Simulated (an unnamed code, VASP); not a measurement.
**CsBr in VASP and in the unnamed code**

```
Cs Br
1.0
     0.00000    3.76850    3.76850
     3.76850    0.00000    3.76850
     3.76850    3.76850    0.00000
Cs Br
1 1
Direct
  0.00000 0.00000 0.00000
  0.50000 0.50000 0.50000
```

Change from the starting cell: hydrostatic strain +3.0%.

Alike in both runs: task single point; functional HSE06; k mesh 4 × 4 × 4; no spin polarisation.

|  | VASP | unnamed code |
| --- | --- | --- |
| version | VASP 6.6.1 | unnamed code |
| potentials or method | VASP PAW PBE potentials, release 64 (Cs_sv, Br) | plane waves, PAW |
| plane-wave cutoff (eV) | 520 | 420 |
| occupations | gaussian, width 0.01 eV | fixed |
| valence electrons in the cell | 16 | 16 |

|  | VASP | unnamed code | unnamed code less VASP |
| --- | --- | --- | --- |
| gap on the k mesh at the Fermi level (eV) | 5.23 | 5.23 | +0.007 |
| pressure (GPa) | -0.7 | -0.7 | +0.01 |

The unnamed code warned: «stress_exchange_threshold_loose».

Caveats: the PAW data sets were made with another functional, which shifts forces and pressure a little (VASP); spin-orbit coupling is left out, which moves the levels of the heavy elements.

Run times:

- unnamed code: 138 s of wall time on 4 threads (processor not recorded), started by `dft run input.yaml --threads 4 --pin off --max-ram 3686MiB --backend cpu --events-out ev --progress --plain --runs-dir out`.

Each time is that of a single run on a shared host, so it is rough. A time includes anything else that the run computed. The unnamed code was a development build. These times show the scale of the cost.
